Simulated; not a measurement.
Trial structures of Ca3As: starts and ends

These are results of DFT PBE, scalar-relativistic, plane waves, PAW, not measurements. Settings: cutoff 420 eV, Γ-centred meshes spaced at most about 0.3 Å⁻¹, and about 0.25 Å⁻¹ or finer for metals (2π included), Gaussian smearing. No spin polarisation in the final relaxations.

Each guess was relaxed in cell and atoms at zero pressure, within the symmetry of its start. All energies are static (0 K, no zero-point motion). Coordination counts Ca atoms around As (those within 1.25 times the shortest such distance or 1.15 times the sum of covalent radii; a plus sign parts nearer from farther groups; the shortest distance is added where it is long for a bond).

| guess | made from | start group | V start (Å³/atom) | end group | V end (Å³/atom) | coordination at the end | gap on mesh (eV) | E over the lowest end (meV/atom) |
| --- | --- | --- | --- | --- | --- | --- | --- | --- |
| 1 | random cell | R-3m | 23.0 | Pm-3m (Cu3Au (L1_2)) | 28.6 | As 12 | 0 | 94 |
| 2 | Zr3Sn type | Pm-3n | 27.2 | Pm-3n (A15) | 30.1 | As 12 | 0 | 291 |
| 3 | random cell | P6/mmm | 23.3 | ? | ? | ? | ? | ? |
| 4 | Li3Tl type | Fm-3m | 27.0 | Fm-3m (BiF3 (D0_3)) | 30.3 | As 8+6 | 0 | 342 |
| 5 | RuBr3 type | P6_3/mcm | 22.2 | P6_3/mcm | 39.5 | As 6 | 0 | 0 |
| 6 | random cell | P4/mmm | 24.3 | P4/mmm | 45.2 | As 4 | 0 | 373 |

Guess 3 as it starts:

```cif
data_structure
_symmetry_space_group_name_H-M 'P 1'
_symmetry_Int_Tables_number 1
_cell_length_a 5.1525
_cell_length_b 5.1525
_cell_length_c 4.0518
_cell_angle_alpha 90.000
_cell_angle_beta 90.000
_cell_angle_gamma 120.000
_cell_volume 93.16
loop_
_atom_site_label
_atom_site_type_symbol
_atom_site_fract_x
_atom_site_fract_y
_atom_site_fract_z
_atom_site_occupancy
Ca1 Ca 0.50000 0.00000 0.00000 1
Ca2 Ca 0.00000 0.50000 0.00000 1
Ca3 Ca 0.50000 0.50000 0.00000 1
As1 As 0.00000 0.00000 0.50000 1
```

Question: Fill in the missing row: what does this guess relax into, and where does it rank?

Answer: It ends in space group P6/mmm (No. 191), with a = 6.487 Å, c = 3.264 Å, 29.7 Å³/atom and no gap. It lies 0.48 eV/atom over the lowest end, above guess 6 and so the highest of the set. Counting Ca atoms around As, this end has As 12 from 3.6 Å and the lowest (guess 5) has As 6.

```cif
data_structure
_symmetry_space_group_name_H-M 'P6/mmm'
_symmetry_Int_Tables_number 191
_cell_length_a 6.4869
_cell_length_b 6.4869
_cell_length_c 3.2643
_cell_angle_alpha 90.000
_cell_angle_beta 90.000
_cell_angle_gamma 120.000
_cell_volume 118.96
loop_
_atom_site_label
_atom_site_type_symbol
_atom_site_symmetry_multiplicity
_atom_site_Wyckoff_symbol
_atom_site_fract_x
_atom_site_fract_y
_atom_site_fract_z
_atom_site_occupancy
Ca1 Ca 3 f 0.50000 0.00000 0.00000 1
As1 As 1 b 0.00000 0.00000 0.50000 1
```

The zero of energy is the elements' standard structures at the same level; no fitted shifts are applied.

Question: Is the lowest end bound against the elements?

Answer: Yes: its formation energy is −0.54 eV/atom. A negative formation energy is needed for stability but isn't enough: competing phases decide.

In Pm-3m, Fm-3m, P4/mmm, P6/mmm an odd number of electrons in the primitive cell allows no gap without spin; a larger cell or a magnetic state could open one. A magnetic state wasn't ruled out in cells without spin, among them Pm-3m, Pm-3n, Fm-3m, P4/mmm, P6/mmm. The reference form of As is held partly by dispersion forces, which this level lacks. Cells relaxed within their symmetry can be saddle points. A lower structure may well exist outside this small set. Some candidate types were left out of the draw beforehand, so a known form may be missing.

Run times: 6 of the runs behind this (PBE cell relaxation; inputs of 4 to 8 atoms) took 18 s to 4.4 min of wall time each (median 61 s), on one thread of Arm Neoverse V1. Launch command: `dft run input.yaml --threads 1 --pin off --max-ram 2560MiB --backend cpu --events-out ev --progress --plain --runs-dir out`. The hosts were shared, so the times are rough. The program was a development build.
